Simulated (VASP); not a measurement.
Set up this calculation in VASP 6.6.1, as the native input.

```yaml
Task: single point
Functional: PBEsol
Potentials_or_basis: VASP PAW PBE potentials, release 64 (Ni, S)
Cutoff: 520 eV
k_mesh: 6 × 6 × 6
Occupations: gaussian, width 0.05 eV
Spin: collinear spin, random start
Starting_moments: "[-0.43, 0.0, 0.0] μB"
Further_INCAR_settings: ALGO = Normal; EDIFF = 1e-06; NBANDS = 22
```

The structure of NiS2 lies in POSCAR:

```
NiS2
1.0
    1.7117013900      0.9882512600      5.1751179600
   -1.7117013900      0.9882512600      5.1751179600
    0.0000000000     -1.9765025100      5.1751179600
Ni S
1 2
Direct
    0.0000000000      0.0000000000      0.0000000000
    0.2520000000      0.2520000000      0.2520000000
    0.7480000000      0.7480000000      0.7480000000
```

The cell was built by a generator and needn't be a form met in nature.

One way to write it, as run:

INCAR

```
  PREC = Accurate
  ENCUT = 520
  EDIFF = 1E-6
  ISMEAR = 0
  SIGMA = 0.05
  LREAL = F
  LASPH = T
  NELM = 150
  ALGO = Normal
  ISIF = 2
  LWAVE = F
  LCHARG = F
  ISPIN = 2
  MAGMOM = -0.43 0 0
  LORBIT = 11
  LMAXMIX = 4
  GGA = PS
  NBANDS = 22
```

KPOINTS

```
regular mesh
0
Gamma
  6 6 6
```

Potentials or basis: VASP PAW PBE potentials, release 64 (Ni, S).

The run is started by

```sh
$ cat potpaw_PBE.64/Ni/POTCAR potpaw_PBE.64/S/POTCAR > POTCAR
$ mpirun -np 1 vasp_std > vasp.out
```

Results of the run:

- Pressure: -12.5 GPa
- Largest force: 1.464 eV/Å
- Band gap on the k mesh: none (metal or under the smearing width)
- Net moment: 0.00 μB per cell
- Valence electrons inside the program's atomic spheres: Ni 9.22; S 3.56

Caveat: the PAW data sets were made with another functional, which shifts forces and pressure a little.

Run time: 2.1 min on 1 thread of Intel(R) Xeon(R) Platinum 8488C (Sapphire Rapids), on a shared host, peak memory 0.33 GiB.
